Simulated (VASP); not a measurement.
# RbBr: 2 changes to a working input (harmonic vibrations of a molecule)

RbBr, molecule in box, 2 atoms in the cell. RPBE, harmonic vibrations; PAW potentials Br, Rb_sv (PBE set).

This input works:

INCAR.step1:
```
ALGO = Normal
EDIFF = 1E-8
EDIFFG = -0.005
ENCUT = 250
GGA = RP
IBRION = 2
ISIF = 2
ISMEAR = 0
ISYM = 0
LASPH = True
LCHARG = False
LREAL = False
LWAVE = False
NELM = 100
NSW = 150
POTIM = 0.5
PREC = Accurate
SIGMA = 0.01
```

INCAR.step2:
```
ALGO = Normal
EDIFF = 1E-7
ENCUT = 250
GGA = RP
IBRION = 5
ISMEAR = 0
ISYM = 0
LASPH = True
LCHARG = False
LREAL = False
LWAVE = False
NELM = 100
NFREE = 2
NSW = 1
POTIM = 0.015
PREC = Accurate
SIGMA = 0.01
```

KPOINTS:
```
k-points
0
Gamma
  1 1 1
```

POSCAR.step1:
```
RbBr
1.0
    9.0000000000      0.0000000000      0.0000000000
    0.0000000000      9.0000000000      0.0000000000
    0.0000000000      0.0000000000     12.0000000000
Br Rb
1 1
Direct
    0.5014444400      0.5023333300      0.3801356700
    0.5014444400      0.5023333300      0.6255310000
```

Commands (each step's output is kept before the next begins):
```
cat potpaw_PBE.64/Br/POTCAR potpaw_PBE.64/Rb_sv/POTCAR > POTCAR
cp INCAR.step1 INCAR
cp POSCAR.step1 POSCAR
mpirun -np 4 vasp_gam > vasp.out
cp CONTCAR POSCAR
cp INCAR.step2 INCAR
mpirun -np 4 vasp_gam > vasp.out
```

Change A:

```
(step 2)
- PREC = Accurate
- EDIFF = 1e-07
+ PREC = Low
+ EDIFF = 0.001
```

Change B:

```
(step 1)
- EDIFFG = -0.005
+ EDIFFG = -0.5
```

How does each of the changed runs end?

## Answer

- A: The run ends normally, but its results are wrong: frequencies followed through the series off by up to 12 cm⁻¹. Forces noisier than the displacements they should show.
- B: The run ends normally, but its results are wrong: frequencies followed through the series off by up to 14 cm⁻¹. Atoms not relaxed before the vibrations.

Harmonic frequencies are defined at a minimum of the energy.

The working inputs serve as the yardstick here. Their own meshes and cutoffs needn't be converged.

Time and hardware: 4 timed runs behind this (inputs of 2 atoms) needed 26 s to 22 min of wall time each, on 4 MPI ranks of AMD EPYC 7R13 (Zen 3). Among them: RPBE relaxation, 22 min. The hosts were shared with other jobs.
